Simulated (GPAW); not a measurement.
CuO in GPAW: convergence with k mesh

Crystal: CuO.

```
Cu O
1.0
     0.00000    2.32725    2.32725
     2.32725    0.00000    2.32725
     2.32725    2.32725    0.00000
Cu O
1 1
Direct
  0.00000 0.00000 0.00000
  0.25000 0.25000 0.25000
```

Measurements of this composition are mostly on another form, of space group No. 15.

- Program: GPAW 26.7.0
- Task: convergence study
- Functional: r2SCAN
- Potentials or basis: GPAW PAW data sets (gpaw-data 1.2.1)
- Cutoff: 800 eV
- Basis: pw
- k mesh: 2 × 2 × 2
- Occupations: fermi-dirac, width 0.05 eV
- Spin: no spin polarisation

These are the settings of the first run; the series varies k mesh, with any setting tied to it.

Hardware: 1 thread of Arm Neoverse V1, on a shared host.

```tsv
k mesh	energy less the tightest run, at zero smearing (meV/atom)	pressure (GPa)	SCF cycles	CPU time (s)	peak memory (GiB)
2 × 2 × 2	102.95	-13.60	12	11	0.23
3 × 3 × 3	-6.68	-13.55	12	14	0.23
4 × 4 × 4	-12.40	-13.79	13	25	0.24
5 × 5 × 5	-6.66	-13.81	13	29	0.24
6 × 6 × 6	6.54	-13.70	13	44	0.24
8 × 8 × 8	-1.72	-13.85	13	77	0.25
9 × 9 × 9	-0.49	-13.78	13	91	0.25
11 × 11 × 11	0.08	-13.79	13	140	0.27
13 × 13 × 13	0.00	-13.80	13	210	0.28
```

Against the tightest run, the energy stays within 1 meV/atom from 9 × 9 × 9 on; the pressure stays within 0.1 GPa from 4 × 4 × 4 on. Meshes of other sizes hit other points, so gaps and Fermi surfaces needn't settle smoothly. The tightest run that finished is the yardstick and may itself not be fully converged.

Caveat, for the tightest run too: with this Cu data set, volumes or pressures lay over 1.5 % or 2 GPa off other programs in two to four cells of ten; the PAW data sets were made with another functional, which shifts forces and pressure a little; an odd number of electrons without spin polarisation forces a metal; a magnetic or distorted state may lie lower; the run has no spin polarisation; semilocal functionals often make such compounds metallic where correlation or magnetic order opens a gap, which also shifts bond lengths.
